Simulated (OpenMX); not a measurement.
Write the native input for OpenMX 3.8.5 that does the following.

* Task: single point
* Functional: PBE
* Potentials or basis: OpenMX 2013 PBE set, Cu6.0H-s3p2d2, O6.0-s2p2d1, grid cutoff 500 Ry
* k mesh: 11 × 11 × 11
* Occupations: fermi-dirac, width 0.05 eV
* Spin: no spin polarisation
* Mixing scheme: rmm-diisk
* SCF threshold: 1e-08 Ha
* Solver: band
* Max SCF cycles: 100

The system is CuO.

```
Cu O
1.0
     0.00000    2.32725    2.32725
     2.32725    0.00000    2.32725
     2.32725    2.32725    0.00000
Cu O
1 1
Direct
  0.00319 0.99960 0.00189
  0.24052 0.23968 0.27071
```

The cell comes from a database or a generator and needn't be the stable form of this composition.

The cell isn't the ideal one: atoms moved at random, drawn with an rms of 0.05 Å.

One way to write it, as run:

CuO.dat

```
System.CurrrentDirectory             ./
System.Name                          CuO
DATA.PATH                            ./DFT_DATA13
level.of.stdout                      1
level.of.fileout                     0
Species.Number                       2
<Definition.of.Atomic.Species
  Cu  Cu6.0H-s3p2d2          Cu_PBE13H
  O   O6.0-s2p2d1            O_PBE13
Definition.of.Atomic.Species>

Atoms.Number                         2
Atoms.SpeciesAndCoordinates.Unit     FRAC
<Atoms.SpeciesAndCoordinates
    1  Cu    0.0031940000   -0.0004050000    0.0018920000   9.500  9.500
    2  O     0.2405220000    0.2396770000    0.2707110000   3.000  3.000
Atoms.SpeciesAndCoordinates>

Atoms.UnitVectors.Unit               Ang
<Atoms.UnitVectors
     0.0000000000    2.3272527300    2.3272527300
     2.3272527300    0.0000000000    2.3272527300
     2.3272527300    2.3272527300    0.0000000000
Atoms.UnitVectors>

scf.XcType                           GGA-PBE
scf.SpinPolarization                 off
scf.ElectronicTemperature            580.226
scf.energycutoff                     500.0
scf.maxIter                          100
scf.EigenvalueSolver                 band
scf.Kgrid                            11 11 11
scf.Mixing.Type                      rmm-diisk
scf.Init.Mixing.Weight               0.05
scf.Min.Mixing.Weight                0.001
scf.Max.Mixing.Weight                0.3
scf.Mixing.History                   25
scf.Mixing.StartPulay                8
scf.criterion                        1.0e-8
scf.stress.tensor                    on
MD.Type                              nomd
```

Potentials or basis: OpenMX 2013 PBE set, Cu6.0H-s3p2d2, O6.0-s2p2d1, grid cutoff 500 Ry.

Launch:

```bash
$ openmx CuO.dat -nt 1 > CuO.std
```

Results of the run:

```yaml
Pressure: -6.8 GPa
Largest_force: 0.222 eV/Å
Band_gap_on_the_k_mesh: none (metal or under the smearing width)
Mulliken_charges: Cu +0.41; O -0.41 e
```

Caveat: Mulliken charges move with the basis; the basis of atomic orbitals isn't converged, which shifts pressures, moduli and gaps; an odd number of electrons without spin polarisation forces a metal; a magnetic or distorted state may lie lower; the run has no spin polarisation; semilocal functionals often make such compounds metallic where correlation or magnetic order opens a gap, which also shifts bond lengths.

Run time: 2.2 min on 1 thread of Arm Neoverse N1 (shared host), peak memory 0.55 GiB.
